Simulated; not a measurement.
LaSi2 in the ThSi2-type structure

Computed with an electronic-structure code (plane waves, PAW, 420 eV cutoff): PBE, scalar-relativistic, no spin polarisation, 10×10×10 k-mesh, Gaussian smearing of 0.05 eV; PAW files: the program's generated set soft_2.

```
CELL_PARAMETERS angstrom
-2.16565 2.16565 6.95534
2.16565 -2.16565 6.95534
2.16565 2.16565 -6.95534
ATOMIC_POSITIONS crystal
La 0.00000 0.00000 0.00000
La 0.75000 0.25000 0.50000
Si 0.41515 0.41515 0.00000
Si 0.16515 0.66515 0.50000
Si 0.33485 0.83485 0.50000
Si 0.58485 0.58485 0.00000
```

The compound is reported in the structure type of the start.

Cell and atoms are those of this level's equilibrium.

The cell has space group I4_1/amd (read at 0.01 Å). In it the stress is 0.03, 0.03, 0.01, 0.00, 0.00, 0.00 GPa and the largest force component 0.000 eV/Å. Each change below starts from this cell, without further relaxation. Stress is in GPa, positive in compression, in the order xx, yy, zz, yz, xz, xy; energies are counted from the cell above and are free energies with the smearing's entropy, which match forces and stress in a metal.

What happens when atom 3 (Si) is moved by 0.02 Å along y?

The energy changes by 0.7 meV per cell, and the force on it along the shift is -0.071 eV/Å (−F/u = 3.53 eV/Å²). Stress: 0.03, 0.03, 0.01, -0.03, 0.00, 0.00.
| atom | Fx (eV/Å) | Fy | Fz |
| --- | --- | --- | --- |
| La1 | 0.000 | 0.041 | 0.001 |
| La2 | 0.000 | 0.036 | -0.001 |
| Si3 | 0.000 | -0.071 | 0.000 |
| Si4 | 0.000 | 0.002 | 0.000 |
| Si5 | 0.000 | -0.009 | 0.001 |
| Si6 | 0.000 | 0.000 | 0.000 |

What happens when atom 3 (Si) is moved by 0.20 Å along z?

The energy changes by 243.5 meV per cell, and the force on it along the shift is -2.637 eV/Å (−F/u = 13.18 eV/Å²). Stress: -0.98, 0.37, 3.75, 0.00, 0.00, 0.00.
| atom | Fx (eV/Å) | Fy | Fz |
| --- | --- | --- | --- |
| La1 | 0.000 | 0.000 | 0.044 |
| La2 | 0.000 | 0.000 | 0.344 |
| Si3 | 0.000 | 0.000 | -2.637 |
| Si4 | 0.000 | 0.000 | 0.148 |
| Si5 | 0.000 | 0.000 | 0.280 |
| Si6 | 0.000 | 0.000 | 1.821 |
In a harmonic crystal the energy would rise by −½F·u = ½ × 13.18 × 0.20² eV = 263.7 meV, close to the run's value; the rest is anharmonic or numerical.

What stress follows from an engineering strain of 2 % in xx, atoms carried along?

-2.37, -0.61, -1.23, 0.00, 0.00, 0.00 GPa; the energy changes by 19.6 meV per cell.
```
atom  Fx (eV/Å)     Fy      Fz
 La1      0.000  0.000   0.021
 La2      0.000  0.000  -0.021
 Si3      0.000  0.000  -0.077
 Si4      0.000  0.000   0.017
 Si5      0.000  0.000   0.077
 Si6      0.000  0.000  -0.017
```
The change of the stress over the strain gives a clamped-atom stiffness of about 120 GPa for this component, a secant value that lies under the elastic constant in tension and over it in compression, by several per cent for each per cent of strain.
In a harmonic crystal the energy would rise by V(½Cε² − σ₀ε), with σ₀ the stress of the unstrained cell, = 19.1 meV, which matches.

What stress follows from an engineering strain of 1 % in xz, atoms carried along?

0.04, 0.02, 0.03, 0.00, -0.44, 0.00 GPa; the energy changes by 1.8 meV per cell.
```
atom  Fx (eV/Å)     Fy      Fz
 La1      0.028  0.000  -0.002
 La2     -0.028  0.000   0.002
 Si3     -0.031  0.000   0.002
 Si4     -0.011  0.000   0.001
 Si5      0.031  0.000  -0.002
 Si6      0.011  0.000  -0.001
```
The change of the stress over the strain gives a clamped-atom stiffness of about 44 GPa for this component.
In a harmonic crystal the energy would rise by V(½Cε² − σ₀ε), with σ₀ the stress of the unstrained cell, = 1.8 meV, which matches.

All atoms and the cell are disturbed at random:
```xyz
6
Lattice="-2.1184 2.1046 6.8803 2.1759 -2.1962 6.9267 2.1250 2.2027 -6.9088" Properties=species:S:1:pos:R:3 pbc="T T T"
La    0.0562    0.0565   -0.2154
La   -0.0052    2.0716    3.4155
Si   -0.0769   -0.0495    5.9422
Si    2.1350   -0.0270    2.1451
Si    2.2855    0.0379    4.7284
Si    0.0103   -0.0894    8.1498
```
Give the energy change, the stress and the forces.

781.0 meV per cell; stress 1.80, 5.80, 5.97, 0.14, 0.35, 0.07 GPa.
```tsv
atom	Fx (eV/Å)	Fy	Fz
La1	-0.814	-0.175	1.654
La2	0.200	0.353	0.239
Si3	1.464	0.145	-1.915
Si4	0.142	-0.152	1.351
Si5	-1.202	-0.337	-1.730
Si6	0.211	0.166	0.401
```

All atoms and the cell are disturbed at random:
```
CELL_PARAMETERS angstrom
-2.08893 2.09939 7.02570
2.16186 -2.21436 7.08420
2.12170 2.24712 -7.06150
ATOMIC_POSITIONS crystal
La 0.01901 0.04088 0.04257
La 0.78770 0.28948 0.56807
Si 0.43450 0.44052 0.02467
Si 0.13501 0.64912 0.48294
Si 0.32242 0.78460 0.46259
Si 0.55136 0.54540 0.91917
```
Give the energy change, the stress and the forces.

980.4 meV per cell; stress 2.05, 3.92, 2.72, 0.53, 0.34, 0.69 GPa.
| atom | Fx (eV/Å) | Fy | Fz |
| --- | --- | --- | --- |
| La1 | -1.357 | -0.460 | -1.622 |
| La2 | -1.560 | -0.832 | 0.070 |
| Si3 | -0.391 | 0.182 | -0.628 |
| Si4 | 0.829 | -0.664 | 1.701 |
| Si5 | 1.391 | 0.476 | 0.753 |
| Si6 | 1.089 | 1.298 | -0.274 |

No spin–orbit coupling, a notable omission for heavy elements.

Cost: 7 timed runs behind this (PBE single point; inputs of 6 atoms) needed 8 to 42 s of wall time each (median 22 s), on 4 threads of Intel Xeon Platinum 8488C (Sapphire Rapids). Launch command: `dft run input.yaml --threads 4 --pin off --max-ram 8192MiB --backend cpu --events-out ev --progress --plain --runs-dir out`. The hosts were shared with other jobs. The program was a development build.
